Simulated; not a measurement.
# Ta2C: a trial structure relaxed, part 2 of 2

Aim: relax a trial structure of Ta2C and see where it ends.

DFT PBE, scalar-relativistic, plane waves, PAW. The steps go on from the part before.

**4. Final relaxation**

The end of the coarse run is the new start.

The input, input.yaml:

```yaml
crystal:
  lattice:
    - [3.0895603974, 0.0, 0.0]
    - [-1.5447801987, 2.6756377907, 0.0]
    - [0.0, 0.0, 28.59491528]
  atoms:
    - { symbol: Ta, position: [0.3333333333, 0.6666666667, 0.255027174] }
    - { symbol: Ta, position: [0.6666666667, 0.3333333333, 0.3394841171] }
    - { symbol: C, position: [0.0, 0.0, 0.2972556455] }
  periodic: [true, true, false]
basis:
  ecutwfc: 420
kpoints:
  mp_grid: { grid: [18, 18, 1] }
hamiltonian:
  xc: pbe
scf:
  occupations: { method: gaussian, width: 0.1 }
output:
  forces: true
  stress: true
  eigenvalues: true
relax:
  adjacent_minimum: "off"
  f_tol: 0.01
  max_steps: 80
  cell: { stress_2d_tol: 0.02 }
```

On the command line:

```console
dft run input.yaml --threads 1 --pin off --max-ram 2048MiB --backend cpu --events-out ev --progress --plain --runs-dir out
```

The program printed:

```text
Warning: RAYON_NUM_THREADS=1 ignored (pool sized by the plan → 1); use --threads N
Engine: dft, aarch64-unknown-linux-gnu
Pseudopotentials: kind: paw
Pseudopotential: Ta, paw, valence charge 13, recommended cutoff 420 eV (normal), Ta.paw
Pseudopotential: C, paw, valence charge 4, recommended cutoff 420 eV (normal), C.paw
Functional definition: PBE
  parameter kappa = 0.804
  parameter beta = 0.06672455060314922
  exchange = pbe_x(kappa = kappa, mu = beta*pi^2/3)
  correlation = pbe_c(beta = beta)
Crystal: 3 atoms, lattice volume = 236.381 Å³
Basis set: ecut = 420 eV, 4607 PW (Γ), exchange–correlation on 48×48×384 points (8 copies of the dense FFT grid, shifted against one another)
Bands: 19, of which v1, the nominal top of the filled ones, is band 15 counted from 1 (14 counted from 0)
Symmetry: 12 space group operations
Space group: P-3m1 (ITA 164), of the structure as read, at distance tolerance 6.2e-5 Å
k-points: 37 of 324
Non-local potential: Ta, projectors of the file, l = 0: 3, l = 1: 2, l = 2: 2, l = 3: 1
Non-local potential: C, projectors of the file, l = 0: 2, l = 1: 2, l = 2: 1
PAW form: soft (Blöchl's): semilocal exchange-correlation on the pseudo side does not see the compensation charge
PAW one-centre angular grid: Ta, 590 points (default); XC on 64 Gauss nodes
PAW one-centre angular grid: C, 110 points (default); XC on 64 Gauss nodes
Initial density: superposition of atomic densities (neutral atoms: chi_scale 0, normalization atom), corrected by the library's trained network
Initial wavefunctions: pseudopotential atomic-orbital guess
Functional: x = pbe(κ = 0.804, μ = 0.2195149727645171), c = pbe(β = 0.06672455060314922)
SCF iter   1: F=—  HF=-20114.426226 eV  |F-HF|=—  |Δ(HF+E_count)|=         —  Δρ=5.10e-3  dr2=5.49e-2  ethr=1.77e-3  ⟨swp⟩=11.2  Hψ=5577  notcnv=0
preconditioner: auto → LDOS  [metal: Δε(μ)=0.031 eV  Ē_g=6.428 eV  σ=0.100 eV  W_gap=0.17  n_scr=16 (ndim 8)  ℏωp=9.0 eV  f_vac=0.742  D(μ)=2.39/eV (n_scr^D=12)  β→1.0]
SCF iter   2: F=—  HF=-20114.417585 eV  |F-HF|=—  |Δ(HF+E_count)|=   8.64e-3  Δρ=2.13e-3  dr2=1.05e-2  ethr=1.83e-4  ⟨swp⟩=3.4  Hψ=1869  notcnv=0
SCF iter   3: F=—  HF=-20114.417455 eV  |F-HF|=—  |Δ(HF+E_count)|=   1.30e-4  Δρ=1.06e-3  dr2=3.32e-3  ethr=3.52e-5  ⟨swp⟩=3.6  Hψ=1475  notcnv=0
SCF iter   4: F=—  HF=-20114.416951 eV  |F-HF|=—  |Δ(HF+E_count)|=   5.04e-4  Δρ=2.87e-4  dr2=2.17e-4  ethr=1.11e-5  ⟨swp⟩=3.1  Hψ=1151  notcnv=0
SCF iter   5: F=—  HF=-20114.416936 eV  |F-HF|=—  |Δ(HF+E_count)|=   1.54e-5  Δρ=8.28e-5  dr2=3.40e-5  ethr=7.23e-7  ⟨swp⟩=3.8  Hψ=1604  notcnv=0
SCF iter   6: F=—  HF=-20114.417045 eV  |F-HF|=—  |Δ(HF+E_count)|=   1.09e-4  Δρ=2.10e-5  dr2=1.20e-6  ethr=1.13e-7  ⟨swp⟩=3.6  Hψ=1507  notcnv=0
SCF iter   7: F=-20114.417046 eV  HF=-20114.417046 eV  |F-HF|=1.24e-7  |Δ(HF+E_count)|=   5.41e-7  Δρ=4.83e-6  dr2=9.46e-8  ethr=3.33e-10  ⟨swp⟩=10.8  Hψ=5733  notcnv=0
SCF 1 converged in 7 iterations: F = -20114.417046 eV  dr2 = 9.46e-8
relax step   1: F+E_penalty+E_count = -20114.41704575 eV  Δ(F+E_penalty+E_count) = +0.000e0 eV  max|allowed force component| = 1.275e-1 eV/Å  Δτ_max = 0.0000 Å  P = -0.339 N/m  Ω = 236.381 Å³  fix = [c, alpha, beta]  reactions: c -0.000 N/m  (7 SCF iters, dr2 threshold 1.00e-7 eV, accepted)
Crystal: 3 atoms, lattice volume = 233.889 Å³
Basis set: ecut = 420 eV, 4535 PW (Γ), exchange–correlation on 48×48×384 points (8 copies of the dense FFT grid, shifted against one another)
Initial density: handed on by an earlier stage of this run
Initial wavefunctions: those handed on with the density
iter 1 solved again at ethr=1.51e-5 eV; its pass at ethr=3.10e-3 eV (dr2=4.52e-3 eV) is discarded
SCF iter   1: F=—  HF=-20114.415941 eV  |F-HF|=—  |Δ(HF+E_count)|=         —  Δρ=9.41e-4  dr2=3.87e-3  ethr=1.51e-5  ⟨swp⟩=4.5  Hψ=7223  notcnv=0
preconditioner: auto → LDOS  [metal: Δε(μ)=0.021 eV  Ē_g=6.372 eV  σ=0.100 eV  W_gap=0.12  n_scr=16 (ndim 8)  ℏωp=9.1 eV  f_vac=0.739  D(μ)=2.30/eV (n_scr^D=12)  β→1.0]
SCF iter   2: F=—  HF=-20114.415647 eV  |F-HF|=—  |Δ(HF+E_count)|=   2.94e-4  Δρ=5.52e-4  dr2=2.74e-3  ethr=1.29e-5  ⟨swp⟩=3.1  Hψ=1406  notcnv=0
SCF iter   3: F=—  HF=-20114.415241 eV  |F-HF|=—  |Δ(HF+E_count)|=   4.05e-4  Δρ=1.53e-4  dr2=9.34e-5  ethr=9.13e-6  ⟨swp⟩=3.5  Hψ=1470  notcnv=0
SCF iter   4: F=—  HF=-20114.415365 eV  |F-HF|=—  |Δ(HF+E_count)|=   1.23e-4  Δρ=6.37e-5  dr2=1.04e-5  ethr=3.11e-7  ⟨swp⟩=3.5  Hψ=1426  notcnv=0
SCF iter   5: F=—  HF=-20114.415365 eV  |F-HF|=—  |Δ(HF+E_count)|=   3.00e-7  Δρ=1.60e-5  dr2=6.66e-7  ethr=3.46e-8  ⟨swp⟩=3.8  Hψ=1545  notcnv=0
SCF iter   6: F=-20114.415366 eV  HF=-20114.415366 eV  |F-HF|=9.20e-8  |Δ(HF+E_count)|=   1.51e-6  Δρ=4.63e-6  dr2=9.10e-8  ethr=1.00e-9  ⟨swp⟩=14.0  Hψ=5006  notcnv=0
SCF 2 converged in 6 iterations: F = -20114.415366 eV  dr2 = 9.10e-8
relax step   2: F+E_penalty+E_count = -20114.41536648 eV  Δ(F+E_penalty+E_count) = +1.679e-3 eV  max|allowed force component| = 2.099e-1 eV/Å  Δτ_max = 0.0183 Å  P = +0.608 N/m  Ω = 233.889 Å³  energy of the carried Pulay correction = +5.230e-4 eV  fix = [c, alpha, beta]  (6 SCF iters, dr2 threshold 3.00e-7 eV, rejected (line search))
Crystal: 3 atoms, lattice volume = 235.465 Å³
iter 1 solved again at ethr=5.51e-6 eV; its pass at ethr=3.10e-3 eV (dr2=1.65e-3 eV) is discarded
SCF iter   1: F=—  HF=-20114.418624 eV  |F-HF|=—  |Δ(HF+E_count)|=         —  Δρ=5.88e-4  dr2=1.54e-3  ethr=5.51e-6  ⟨swp⟩=5.3  Hψ=7065  notcnv=0
preconditioner: auto → LDOS  [metal: Δε(μ)=0.033 eV  Ē_g=6.387 eV  σ=0.100 eV  W_gap=0.18  n_scr=16 (ndim 8)  ℏωp=9.1 eV  f_vac=0.741  D(μ)=2.33/eV (n_scr^D=12)  β→1.0]
SCF iter   2: F=—  HF=-20114.418493 eV  |F-HF|=—  |Δ(HF+E_count)|=   1.31e-4  Δρ=3.40e-4  dr2=1.05e-3  ethr=5.14e-6  ⟨swp⟩=3.2  Hψ=1478  notcnv=0
SCF iter   3: F=—  HF=-20114.418350 eV  |F-HF|=—  |Δ(HF+E_count)|=   1.43e-4  Δρ=9.58e-5  dr2=3.64e-5  ethr=3.52e-6  ⟨swp⟩=3.6  Hψ=1484  notcnv=0
SCF iter   4: F=—  HF=-20114.418357 eV  |F-HF|=—  |Δ(HF+E_count)|=   7.44e-6  Δρ=3.85e-5  dr2=3.79e-6  ethr=1.21e-7  ⟨swp⟩=3.6  Hψ=1437  notcnv=0
SCF iter   5: F=—  HF=-20114.418353 eV  |F-HF|=—  |Δ(HF+E_count)|=   3.77e-6  Δρ=9.57e-6  dr2=2.40e-7  ethr=1.26e-8  ⟨swp⟩=3.5  Hψ=1517  notcnv=0
SCF iter   6: F=—  HF=-20114.418464 eV  |F-HF|=—  |Δ(HF+E_count)|=   1.10e-4  Δρ=2.49e-6  dr2=2.73e-8  ethr=8.01e-10  ⟨swp⟩=3.8  Hψ=1459  notcnv=0
SCF iter   7: F=—  HF=-20114.418464 eV  |F-HF|=—  |Δ(HF+E_count)|=   6.33e-8  Δρ=4.90e-7  dr2=2.03e-9  ethr=9.08e-11  ⟨swp⟩=3.7  Hψ=1506  notcnv=0
SCF iter   8: F=—  HF=-20114.418464 eV  |F-HF|=—  |Δ(HF+E_count)|=   2.29e-9  Δρ=1.82e-7  dr2=1.47e-10  ethr=6.78e-12  ⟨swp⟩=3.7  Hψ=1559  notcnv=0
SCF iter   9: F=-20114.418464 eV  HF=-20114.418464 eV  |F-HF|=5.46e-11  |Δ(HF+E_count)|=   2.20e-9  Δρ=3.17e-8  dr2=2.20e-12  ethr=1.00e-12  ⟨swp⟩=13.1  Hψ=6736  notcnv=0
SCF 3 converged in 9 iterations: F = -20114.418464 eV  dr2 = 2.20e-12
relax step   3: F+E_penalty+E_count = -20114.41846386 eV  Δ(F+E_penalty+E_count) = -1.418e-3 eV  max|allowed force component| = 5.385e-4 eV/Å  Δτ_max = 0.0069 Å  P = -0.012 N/m  Ω = 235.465 Å³  energy of the carried Pulay correction = +1.917e-4 eV  fix = [c, alpha, beta]  reactions: c -0.000 N/m  (9 SCF iters, accepted)
Initial wavefunctions: pseudopotential atomic-orbital guess (no wavefunctions were taken with the density)
iter 1 solved again at ethr=3.32e-7 eV; its pass at ethr=3.10e-3 eV (dr2=9.96e-5 eV) is discarded
SCF iter   1: F=—  HF=-20114.418167 eV  |F-HF|=—  |Δ(HF+E_count)|=         —  Δρ=5.91e-6  dr2=1.24e-8  ethr=3.32e-7  ⟨swp⟩=7.4  Hψ=9163  notcnv=0
eigensolver tolerance schedule: the retry pair's looser diagonalisation over-reported the residual by 8009.79 of it (diagonalisation noise at 6.05 of the residual, at the tolerance the schedule requests for it); recorded, not acted on — ethr = c·dr2/N_el stays at c = 1.0e-1
preconditioner: auto → LDOS  [metal: Δε(μ)=0.033 eV  Ē_g=6.381 eV  σ=0.100 eV  W_gap=0.18  n_scr=16 (ndim 8)  ℏωp=9.1 eV  f_vac=0.741  D(μ)=2.34/eV (n_scr^D=12)  β→1.0]
SCF iter   2: F=—  HF=-20114.418274 eV  |F-HF|=—  |Δ(HF+E_count)|=   1.08e-4  Δρ=1.43e-6  dr2=4.52e-9  ethr=4.15e-11  ⟨swp⟩=6.1  Hψ=2748  notcnv=0
SCF iter   3: F=—  HF=-20114.418274 eV  |F-HF|=—  |Δ(HF+E_count)|=   1.79e-9  Δρ=5.46e-7  dr2=7.58e-10  ethr=1.51e-11  ⟨swp⟩=3.1  Hψ=1211  notcnv=0
SCF iter   4: F=—  HF=-20114.418274 eV  |F-HF|=—  |Δ(HF+E_count)|=  9.17e-10  Δρ=1.42e-7  dr2=5.00e-11  ethr=2.53e-12  ⟨swp⟩=3.8  Hψ=1625  notcnv=0
SCF iter   5: F=—  HF=-20114.418274 eV  |F-HF|=—  |Δ(HF+E_count)|=  5.17e-10  Δρ=4.24e-8  dr2=3.39e-12  ethr=1.00e-12  ⟨swp⟩=2.0  Hψ=947  notcnv=0
SCF iter   6: F=-20114.418274 eV  HF=-20114.418274 eV  |F-HF|=7.28e-12  |Δ(HF+E_count)|=  4.00e-11  Δρ=1.28e-8  dr2=4.35e-13  ethr=1.00e-12  ⟨swp⟩=15.3  Hψ=5734  notcnv=0
SCF 4 converged in 6 iterations: F = -20114.418274 eV  dr2 = 4.35e-13
relax step   4: F+E_penalty+E_count = -20114.41827435 eV  Δ(F+E_penalty+E_count) = +1.895e-4 eV  max|allowed force component| = 5.059e-4 eV/Å  Δτ_max = 0.0000 Å  P = -0.016 N/m  Ω = 235.465 Å³  fix = [c, alpha, beta]  reactions: c -0.000 N/m  stress off target by 1.58e-2 N/m on what of the cell is left free  SCF on the basis re-selected at this cell (its energy is not comparable with the rows above)  (6 SCF iters)
basis re-selected at this cell: Δ(F+E_penalty+E_count) = +1.895e-4 eV, ΔP = -0.004 N/m vs the last step (what re-selecting the basis moved, of the pressure what is left beyond the Pulay correction that the steps carried, after the strain that the cell walked since its last selection, with what the two solves' SCF thresholds leave and, on support functions, any second-order correction that the steps lacked; it is no measure of the basis error at this ecutwfc). This SCF's stress stands 1.58e-2 N/m from its target on what of the cell is left free (relax.cell.stress_2d_tol is 2.00e-2 N/m) and its largest allowed force component is 5.06e-4 eV/Å (relax.f_tol is 1.00e-2 eV/Å): within both
SCF converged after 6 iterations
Free energy (F): -20114.418274 eV
Harris-Foulkes:  -20114.418274 eV  (|F-HF|=7.28e-12)
Internal energy: -20114.406559 eV  (E = F + TS)
E sigma→0 (E₀):  -20114.412417 eV
Entropy (-TS):   -0.011715 eV (-3.905 meV/atom)
Fermi energy:    -4.785323 eV
--- Per-component energies (eV) ---
  E_band       = -894.524931
  E_kinetic    = 819.566277
  E_local      = -57921.965748  (includes V_loc(G=0)·N_el)
  E_nonlocal   = 55.458102
  E_hartree    = 28425.559755
  E_xc         = -483.973053
  E_vxc        = -466.246704  (∫ρ·V_xc dr)
  E_paw        = -16892.229409  (= ΣΔE_a)
  E_vpaw       = -232.456707  (= ΣTr[D̂ρ^β])
  E_aug_tail   = 0.000283  (compensation charges beyond the density's cutoff)
  E_ewald      = 25883.177234
  E_smearing   = -0.011715  (= −TS)
  E_closure    = 0.000000  (closes the sum)
  Σ components = -20114.418274   (vs F -20114.418274, Δ=0.00e0)
--- Forces (eV/Å), atoms counted from 1 ---
  atom   1  Ta     0.00000000    -0.00000000     0.00050591
  atom   2  Ta    -0.00000000     0.00000000    -0.00050591
  atom   3  C      0.00000000    -0.00000000     0.00000000
  max |Σ_I F_I| component: 4.63e-17 eV/Å
--- 2D stress c σ (N/m, compression-positive) ---
       -0.015836       0.000000      -0.000000
        0.000000      -0.015836      -0.000000
       -0.000000      -0.000000      -0.000000
  P = ½ c Tr σ = -0.0158 N/m
--- Band table (eV; the first three rows and the last of 37) ---
  k-point 0: bands = ["-72.9294", "-72.8861", "-39.9525", "-39.4022", "-39.1089", "-39.1089", "-39.0464", "-39.0464", "-17.8213", "-12.1262", "-8.9399", "-8.9399", "-6.5372", "-5.5554", "-5.3234", "-4.8078", "-4.8078", "-2.9560", "-2.9560"]
  k-point 1: bands = ["-72.9279", "-72.8852", "-39.9473", "-39.4043", "-39.1276", "-39.1155", "-39.0638", "-39.0487", "-17.7725", "-12.0314", "-9.0925", "-8.9243", "-6.4787", "-5.6337", "-5.2400", "-4.9176", "-4.7316", "-3.1336", "-3.0132"]
  k-point 2: bands = ["-72.9237", "-72.8826", "-39.9324", "-39.4123", "-39.1795", "-39.1338", "-39.1134", "-39.0559", "-17.6340", "-11.7596", "-9.4650", "-8.8864", "-6.3743", "-5.8318", "-5.2575", "-4.9853", "-4.5120", "-3.3500", "-3.0806"]
  k-point 36: bands = ["-72.8634", "-72.8634", "-39.6924", "-39.6924", "-39.6364", "-39.4312", "-39.3595", "-39.3595", "-16.2409", "-10.5925", "-10.5925", "-8.9961", "-5.7206", "-5.6132", "-5.6132", "-4.2358", "-2.2964", "-2.2964", "-1.2681"]
--- Relaxed structure (3 steps of the walk, 2 accepted, 1 SCFs on fresh bases) ---
  F+E_penalty+E_count = -20114.41827435 eV   max|allowed force component| = 5.059e-4 eV/Å   (the final SCF, on the basis selected at the relaxed cell)
  cell:  # Å, volume = 235.4650 Å³
    - [3.08356719975939, 0.0, -2.5714874058872746e-81]
    - [-1.541783599879695, 2.6704475292680763, 1.1391900953662373e-81]
    - [-2.379997639031964e-80, -1.5662389009603304e-81, 28.59491528]
  atoms:
    - { symbol: Ta, position: [0.3333333333333333, 0.6666666666666666, 0.2547867500804241] }
    - { symbol: Ta, position: [0.6666666666666665, 0.3333333333333333, 0.33972454098624255] }
    - { symbol: C, position: [5.690423512527857e-36, 1.2246634501738886e-35, 0.29725564553333333] }
```

Wall time 49 s (1 thread of Arm Neoverse V2, shared host); peak memory 0.51 GiB.

The steps of the relaxation:

```
step  energy from step 1 (eV/cell)  largest force component (eV/Å)  area (Å²)
   1                        0.0000                          0.1275      8.267
   2                        0.0017                          0.2099      8.179
   3                       -0.0014                          0.0005      8.235
   4                       -0.0012                          0.0005      8.235
```

Step 1 is the start. The plane-wave basis is chosen anew at step 4, where the geometry repeats and the energy can jump. Not accepted: step 2.

```
                                                before           after
                                 a (Å)           3.090           3.084
                                 b (Å)           3.090           3.084
                                 γ (°)           120.0           120.0
                        area (Å²/atom)            2.76            2.74
thickness between outermost nuclei (Å)            2.42            2.43
                 shortest distance (Å)           2.154           2.155
                           layer group  p-3m1 (No. 72)  p-3m1 (No. 72)
```

**5. A run with other settings**

The input, input.yaml:

```yaml
crystal:
  lattice:
    - [3.0835671998, 0.0, 0.0]
    - [-1.5417835999, 2.6704475293, 0.0]
    - [0.0, 0.0, 28.59491528]
  atoms:
    - { symbol: Ta, position: [0.3333333333, 0.6666666667, 0.2547867501] }
    - { symbol: Ta, position: [0.6666666667, 0.3333333333, 0.339724541] }
    - { symbol: C, position: [0.0, 0.0, 0.2972556455] }
  periodic: [true, true, false]
basis:
  ecutwfc: "50 eV"
kpoints:
  mp_grid: { grid: [18, 18, 1] }
hamiltonian:
  xc: pbe
scf:
  occupations: { method: gaussian, width: 0.1 }
  max_iter: 50
output:
  forces: true
  eigenvalues: true
  stress: true
```

On the command line:

```console
dft run input.yaml --threads 1 --pin off --max-ram 2048MiB --backend cpu --events-out ev --progress --plain --runs-dir out
```

The program printed, cut to the lines that bear on the results:

```text
Warning: basis.ecutwfc = 50 eV is below the records' recommended 420 eV, and the density's cutoff is lower with it unless basis.ecutrho_ratio is high enough to keep the records' density cutoff: compare with a run at a higher cutoff
Warning: RAYON_NUM_THREADS=1 ignored (pool sized by the plan → 1); use --threads N
[...]
[... 4 set-up lines as earlier in the session ...]
[...]
Free energy (F): -19687.938318 eV
[...]
E sigma→0 (E₀):  -19687.936756 eV
Entropy (-TS):   -0.003124 eV (-1.041 meV/atom)
Fermi energy:    -11.491431 eV
[...]
--- Forces (eV/Å), atoms counted from 1 ---
  atom   1  Ta     0.00000000     0.00000000    24.19825987
  atom   2  Ta    -0.00000000    -0.00000000   -24.19825987
  atom   3  C     -0.00000000    -0.00000000     0.00000000
[...]
--- 2D stress c σ (N/m, compression-positive) ---
     -152.567248       0.000000       0.000000
        0.000000    -152.567248       0.000000
        0.000000       0.000000       0.000000
  P = ½ c Tr σ = -152.5672 N/m
--- Band table (eV; the first three rows and the last of 37) ---
[... band rows left out ...]
[...]
```

It took 1.2 s on 1 thread of Arm Neoverse V2, shared host; peak memory 0.25 GiB.

**6. Can this result be trusted?**

The program finished normally, with warnings (cutoff below recommended, slab electrons at coulomb cutoff). It gives a largest force of 24.2 eV/Å, far from the sound run.

The suspect setting: basis.ecutwfc is 50 eV. With so few plane waves the basis is incomplete by a wide margin. The potentials' recommended cutoff is 420 eV.

The way back: set basis.ecutwfc to 420.

```
    run     ending    energy change  gap (eV)  force (eV/Å)  cycles   time
 step 4  converged                0      0.00          0.00       -   49 s
altered  converged  +142.16 eV/atom      0.00         24.20      10  1.2 s
```

Changing the cutoff moves the energy by +142.16 eV/atom, and the largest force goes from 0.00 to 24.20 eV/Å. The lower cutoff gives the higher energy: the smaller basis describes the state less well. The log warns that the cutoff is under what these potentials recommend, so the shift is basis error.

**7. What came out**

What follows sums up all 2 parts. Changes of volume or cell count from the first structure of part 1.

```
                              quantity                                 value
symmetry at the end (tolerance 0.05 Å)            layer group p-3m1 (No. 72)
                          relaxed cell  a = 3.084 Å, b = 3.084 Å, γ = 120.0°
                                  area                          2.74 Å²/atom
    thickness between outermost nuclei                                2.43 Å
              energy over the elements                         +0.34 eV/atom
                       gap on the mesh                          none (metal)
```

What this shows: The layer group p-3m1 (No. 72) is kept, and the area per atom shrinks by 5.3 % from the first guess. With a positive formation energy it can't be a ground state. No finished test with a distortion of lower symmetry is shown, so the end may be a saddle point. Spin-orbit coupling is left out for Ta.
